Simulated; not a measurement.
Polymorphs of Nb₅N

These are results of DFT PBE, scalar-relativistic, plane waves, PAW, not measurements. All cells share a 420 eV cutoff and Γ-centred k meshes spaced at most about 0.3 Å⁻¹ (about 0.25 or finer for metals, 2π included). No spin polarisation.

Formation energies are uncorrected and refer to the elements' standard structures at the same level (N₂ as a molecule).

Temperature and zero-point effects are left out. The comparison covers the computed candidates alone.

Invented guesses were relaxed alike, and ends that match in structure were merged. ΔE counts from the first row. Coordination counts Nb atoms around N (those within 1.25 times the shortest such distance or 1.15 times the sum of covalent radii, 1.27 where that leaves under three; a plus sign parts nearer from farther groups; the shortest distance is added where it exceeds 1.18 times the sum of covalent radii). The ends were matched against large subsets of the Crystallography Open Database and the Materials Project, so a missing match doesn't prove that a structure is unreported.

```tsv
#	reached from	type and space group	atoms	Å³/atom	coordination	ΔE (meV/atom)	gap on mesh (eV)	in databases
1	a cell proposed by chemical analogy	I4/mmm (No. 139)	6	16.0	N 2+4	0	0.00	no match
2	a cell proposed by chemical analogy	P4/nmm (No. 129)	12	15.7	N 6	46	0.00	no match
3	a cell proposed by chemical analogy	I4/m (No. 87)	6	16.2	N 6	87	0.00	no match
4	a cell proposed by chemical analogy	P-3m1 (No. 164)	6	16.2	N 6	131	0.00	no match
5	random cell	P-6m2 (No. 187)	6	18.0	N 3+2	504	0.00	no match
6	Mg5Ga type (P-62m)	P-62m (No. 189)	6	16.6	N 12 from 2.8 Å	1125	0.00	no match
7	Be5Pt type (F-43m)	F-43m (No. 216)	6	18.0	N 16 from 3.1 Å	1606	0.00	no match
8	YNi5 type (P6/mmm)	P6/mmm (No. 191)	6	19.1	N 6+12 from 2.9 Å	1904	0.00	no match
```

The lowest: Space group I4/mmm (No. 139), tetragonal, a = 3.242 Å, c = 18.248 Å. Nb on a site of symmetry 4mm is surrounded by 1 N at 2.07 Å, 4 Nb at 2.83 Å and 9 Nb at 3.09–3.33 Å; Nb on a site of symmetry 4/mmm has 4 N at 2.29 Å, 12 Nb at 3.09–3.24 Å and 2 Nb at 3.73 Å; Nb on a second site of symmetry 4mm has 8 Nb at 2.83 Å, 5 Nb at 3.24–3.33 Å and 1 Nb at 3.73 Å; around N lie 2 Nb at 2.07 Å and 4 Nb at 2.29 Å. Its energy over the elements is −0.38 eV/atom. Whether it is stable depends on the other phases of the system, which aren't compared here. An observed structure of this formula, if there is one, may be missing.

```cif
data_structure
_symmetry_space_group_name_H-M 'I4/mmm'
_symmetry_Int_Tables_number 139
_cell_length_a 3.2417
_cell_length_b 3.2417
_cell_length_c 18.2480
_cell_angle_alpha 90.000
_cell_angle_beta 90.000
_cell_angle_gamma 90.000
_cell_volume 191.76
loop_
_atom_site_label
_atom_site_type_symbol
_atom_site_symmetry_multiplicity
_atom_site_Wyckoff_symbol
_atom_site_fract_x
_atom_site_fract_y
_atom_site_fract_z
_atom_site_occupancy
Nb1 Nb 4 e 0.50000 0.50000 0.38678 1
Nb2 Nb 2 b 0.50000 0.50000 0.00000 1
Nb3 Nb 4 e 0.00000 0.00000 0.29549 1
N1 N 2 a 0.00000 0.00000 0.00000 1
```

The second: Space group P4/nmm (No. 129), tetragonal, a = 3.225 Å, c = 18.106 Å. Around Nb on its first site lie 1 N at 2.17 Å, 4 Nb at 2.81 Å, 4 Nb at 3.00 Å and 5 Nb at 3.23–3.33 Å; around Nb on its second site lie 5 N at 2.20–2.29 Å, 4 Nb at 3.00 Å, 8 Nb at 3.23–3.33 Å and 1 Nb at 3.59 Å; Nb on its third site has 8 Nb at 2.81–2.83 Å, 4 Nb at 3.23 Å, 1 Nb at 3.41 Å and 1 Nb at 3.59 Å; N has 6 Nb at 2.17–2.29 Å; 2 more sites not described. Counting Nb atoms around N, the first has N 2+4 and the second has N 6. Cells relaxed within their symmetry can be saddle points. Some structure types and database cells were kept out of the candidates from the start, so a known form may be missing.
